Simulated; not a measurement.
Input

```yaml
crystal:
  lattice:
    - [2.6328299467, 0.0, 0.0]
    - [-1.3164149734, 2.2800976177, 0.0]
    - [0.0, 0.0, 4.405798102]
  atoms:
    - { symbol: Pd, position: [0.3333333333, 0.6666666667, 0.25] }
    - { symbol: Pd, position: [0.6666666667, 0.3333333333, 0.75] }
hamiltonian:
  xc: r2scan
  pseudopotentials:
    kind: paw
    paw:
      Pd: "pseudopotentials/Pd.paw"
basis:
  ecutwfc: 500
  fft_grid_basis: typed
kpoints:
  mp_grid: { grid: [15, 15, 8], shift: [0, 0, 0] }
magnetization:
  spin_polarized: false
scf:
  occupations: { method: fermi_dirac, width: 0.1 }
  lower_state_search: "off"
output:
  stress: true
```

Output

```
Engine: dft, x86_64-unknown-linux-gnu
Pseudopotentials: kind: paw
Pseudopotential: Pd, paw, valence charge 18, recommended cutoff 500 eV (meta_gga) 
Functional definition: r2SCAN
  parameter k0 = 0.174
  parameter k1 = 0.065
  parameter a1 = 4.9479
  exchange = r2scan_x(k0 = k0, k1 = k1, a1 = a1)
  correlation = r2scan_c
Crystal: 2 atoms, lattice volume = 26.448 Å³
Basis set: ecut = 500 eV, 677 PW (Γ), exchange–correlation on 80×80×144 points (64 copies of the dense FFT grid, shifted against one another)
Bands: 22, of which v1, the nominal top of the filled ones, is band 18 counted from 1 (17 counted from 0)
Symmetry: 24 space group operations
Space group: P63/mmc (ITA 194), of the structure as read, at distance tolerance 3.0e-5 Å
k-points: 135 of 1800
Non-local potential: Pd, projectors of the file, l = 0: 2, l = 1: 2, l = 2: 2, l = 3: 1
PAW form: soft (Blöchl's): semilocal exchange-correlation on the pseudo side does not see the compensation charge
PAW frozen core: Pd, regenerated for the run's functional (the file was generated under x = pbe(κ = 0.804, μ = 0.2195149727645171), c = pbe(β = 0.06672455060314922))
PAW one-centre angular grid: Pd, 590 points (default); XC on 160 Gauss nodes
Initial density: superposition of atomic densities (neutral atoms: chi_scale 0, normalization atom), corrected by the library's trained network
Initial wavefunctions: pseudopotential atomic-orbital guess
Functional: x = r2scan, c = r2scan; τ floored in thin density (d = 2e-4 eV/Å³)
SCF iter   1: F=-13971.134760 eV  HF=-13971.155140 eV  |F-HF|=2.04e-2  |Δ(HF+E_count)|=         —  Δρ=2.08e-2  dr2=7.26e-2  dr2_τ=2.08e-2  ethr=1.77e-3  ⟨swp⟩=5.2  Hψ=13210  notcnv=0
SCF iter   2: F=-13971.160130 eV  HF=-13971.159266 eV  |F-HF|=8.64e-4  |Δ(HF+E_count)|=   4.13e-3  Δρ=9.59e-3  dr2=9.50e-3  dr2_τ=1.76e-3  ethr=2.02e-4  ⟨swp⟩=1.6  Hψ=4918  notcnv=0
SCF iter   3: F=-13971.159981 eV  HF=-13971.160933 eV  |F-HF|=9.52e-4  |Δ(HF+E_count)|=   1.67e-3  Δρ=3.87e-3  dr2=2.96e-3  dr2_τ=1.54e-4  ethr=2.64e-5  ⟨swp⟩=1.0  Hψ=3510  notcnv=0
SCF iter   4: F=-13971.160699 eV  HF=-13971.160677 eV  |F-HF|=2.23e-5  |Δ(HF+E_count)|=   2.56e-4  Δρ=8.65e-4  dr2=1.64e-4  dr2_τ=7.18e-6  ethr=8.23e-6  ⟨swp⟩=2.4  Hψ=4908  notcnv=0
SCF iter   5: F=-13971.160749 eV  HF=-13971.160745 eV  |F-HF|=4.00e-6  |Δ(HF+E_count)|=   6.81e-5  Δρ=2.62e-4  dr2=9.99e-6  dr2_τ=8.63e-7  ethr=4.55e-7  ⟨swp⟩=2.0  Hψ=5437  notcnv=0
SCF iter   6: F=-13971.160758 eV  HF=-13971.160757 eV  |F-HF|=9.46e-7  |Δ(HF+E_count)|=   1.16e-5  Δρ=6.24e-5  dr2=7.06e-7  dr2_τ=2.89e-8  ethr=2.78e-8  ⟨swp⟩=2.0  Hψ=4072  notcnv=0
SCF iter   7: F=-13971.160758 eV  HF=-13971.160758 eV  |F-HF|=9.13e-8  |Δ(HF+E_count)|=   1.26e-6  Δρ=1.75e-5  dr2=5.21e-8  dr2_τ=2.59e-9  ethr=2.78e-10  ⟨swp⟩=4.5  Hψ=10009  notcnv=0
SCF 1 converged in 7 iterations: F = -13971.160758 eV  dr2 = 5.21e-8
SCF converged after 7 iterations
Free energy (F): -13971.160758 eV
Harris-Foulkes:  -13971.160758 eV  (|F-HF|=9.13e-8)
Internal energy: -13971.045525 eV  (E = F + TS)
E sigma→0 (E₀):  -13971.103142 eV
Entropy (-TS):   -0.115233 eV (-57.617 meV/atom)
Fermi energy:    22.698858 eV
--- Per-component energies (eV) ---
  E_band       = -213.139226
  E_kinetic    = 1037.725354
  E_local      = -3199.728715  (includes V_loc(G=0)·N_el)
  E_nonlocal   = 435.414881
  E_hartree    = 1322.305142
  E_xc         = -323.415769
  E_vxc        = -469.164254  (∫ρ·V_xc dr)
  E_paw        = -7544.785631  (= ΣΔE_a)
  E_vpaw       = -696.380952  (= ΣTr[D̂ρ^β])
  E_aug_tail   = 0.000223  (compensation charges beyond the density's cutoff)
  E_vtau       = 34.376917  (kinetic-family band-sum trace: ∫τ·v_τ [+ j·A + Jᵃ·Aᵃ] dr)
  E_ewald      = -5697.656837
  E_core_change = -0.904173  (= ΣΔE_core)
  E_smearing   = -0.115233  (= −TS)
  E_closure    = 0.000000  (closes the sum)
  Σ components = -13971.160758   (vs F -13971.160758, Δ=0.00e0)
--- Stress (GPa, compression-positive) ---
       33.032224       0.000000       0.000000
        0.000000      33.032224      -0.000000
        0.000000      -0.000000      31.862206
  P = ⅓ Tr σ = 32.6422 GPa (326.422 kbar)
```

Command:

```sh
dft run input.yaml --threads 1 --pin off --max-ram 3584MiB --backend cpu --events-out ev --progress --plain --runs-dir out
```

On 1 thread of Intel(R) Xeon(R) Platinum 8259CL CPU @ 2.50GHz (Skylake/Cascade Lake) (shared host) this took about 11 s of wall time and 11 s of CPU time.
